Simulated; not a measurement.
# P2O: before and after

Theory: DFT PBE, scalar-relativistic, plane waves, PAW. Settings: cutoff 420 eV, Γ-centred meshes no coarser than 0.19 Å⁻¹ for metals and 0.3 Å⁻¹ for insulators (2π included), Gaussian smearing.

The start was the anti-CaCl2 type (Pnnm, No. 58), relaxed within its symmetry, which ended in I4/mmm (No. 139). A cell of 6 atoms (2 times the primitive one) was then disturbed at random, relaxed without symmetry and relaxed once more on a fine mesh. The k mesh leaves about 4 meV/atom of noise in metals.

Before:

```
P O
1.0
    -1.73867    1.73867    3.49791
     1.73867   -1.73867    3.49791
     1.73867    1.73867   -3.49791
P O
2 1
Direct
  0.23447 0.23447 0.00000
  0.76553 0.76553 0.00000
  0.00000 0.00000 0.00000
```

After:

```
P O
1.0
     3.83585   -1.75178    0.00000
     3.83585    1.75178    0.00000
    -1.66894    0.00000    3.42633
P O
2 1
Direct
  0.76713 0.76713 0.84858
  0.23696 0.23696 0.21578
  0.99601 0.99601 0.93565
```

Is this a distortion of the same structure or a reconstruction, and what lowers the energy?

A distortion: the P–O network is kept, and I4/mmm (No. 139) becomes Cm (No. 8). P–P bonds form, at 2.32 Å where the closest pair was 2.47 Å apart.

What does it gain?

30 meV/atom, with the volume going from 14.10 to 15.35 Å³/atom. Against the elements the energy goes from -0.49 to -0.52 eV/atom.

Cost: 4 runs of about 11 core-minutes in all, on Intel Xeon 6975P-C (Granite Rapids) (shared hosts).